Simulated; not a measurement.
The calculation used DFT PBE, scalar-relativistic, plane waves, PAW. Cutoff 420 eV, Γ-centred meshes of about 0.25 Å⁻¹ or finer for metals and 0.3 Å⁻¹ for insulators (2π included), Gaussian smearing. No spin polarisation.

All energies are static (0 K, no zero-point motion).

Compare these two cells of TePtW5, each relaxed at this level.

A.

```cif
data_structure
_symmetry_space_group_name_H-M 'P4/mmm'
_symmetry_Int_Tables_number 123
_cell_length_a 3.9709
_cell_length_b 3.9709
_cell_length_c 8.0367
_cell_angle_alpha 90.000
_cell_angle_beta 90.000
_cell_angle_gamma 90.000
_cell_volume 126.73
loop_
_atom_site_label
_atom_site_type_symbol
_atom_site_symmetry_multiplicity
_atom_site_Wyckoff_symbol
_atom_site_fract_x
_atom_site_fract_y
_atom_site_fract_z
_atom_site_occupancy
Te1 Te 1 b 0.00000 0.00000 0.50000 1
Pt1 Pt 1 a 0.00000 0.00000 0.00000 1
W1 W 1 c 0.50000 0.50000 0.00000 1
W2 W 4 i 0.50000 0.00000 0.75813 1
```

B.

```cif
data_structure
_symmetry_space_group_name_H-M 'P4/nmm:1'
_symmetry_Int_Tables_number 129
_cell_length_a 3.2264
_cell_length_b 3.2264
_cell_length_c 24.6592
_cell_angle_alpha 90.000
_cell_angle_beta 90.000
_cell_angle_gamma 90.000
_cell_volume 256.69
loop_
_atom_site_label
_atom_site_type_symbol
_atom_site_symmetry_multiplicity
_atom_site_Wyckoff_symbol
_atom_site_fract_x
_atom_site_fract_y
_atom_site_fract_z
_atom_site_occupancy
Te1 Te 2 c 0.00000 0.50000 0.92245 1
Pt1 Pt 2 c 0.50000 0.00000 0.84551 1
W1 W 2 c 0.50000 0.00000 0.21614 1
W2 W 2 c 0.00000 0.50000 0.27626 1
W3 W 2 c 0.00000 0.50000 0.40415 1
W4 W 2 c 0.50000 0.00000 0.46790 1
W5 W 2 c 0.50000 0.00000 0.34013 1
```

Question: Which would you expect to be lower, and how large is the difference?

Answer: B is lower, by 0.39 eV/atom. A has space group P4/mmm (No. 123), 18.1 Å³/atom and no gap on its mesh; B has space group P4/nmm (No. 129), 18.3 Å³/atom and no gap. Counting Pt or W atoms around Te (for each partner element, those within 1.25 times its shortest distance or 1.15 times the sum of covalent radii, where it is the nearest in units of that sum or under 1.3), A has Te 8 and B has Te 5. Even the lower one lies +0.07 eV/atom against the reference forms of the elements (uncorrected), so neither is stable at this level. Both come from trial cells of a structure search.

Spin–orbit coupling, which can matter for Pt, Te and W, is left out. Cells relaxed within their symmetry can be saddle points.

Time and hardware: of two of the runs behind this (PBE cell relaxation; inputs of 7 to 14 atoms), the shorter took 3 min of wall time and the longer 15 min, on one thread of Intel Xeon Platinum 8375C (Ice Lake). Launch command: `dft run input.yaml --threads 1 --pin off --max-ram 2560MiB --backend cpu --events-out ev --progress --plain --runs-dir out`. The hosts were shared, so the times are rough. The program was a development build.
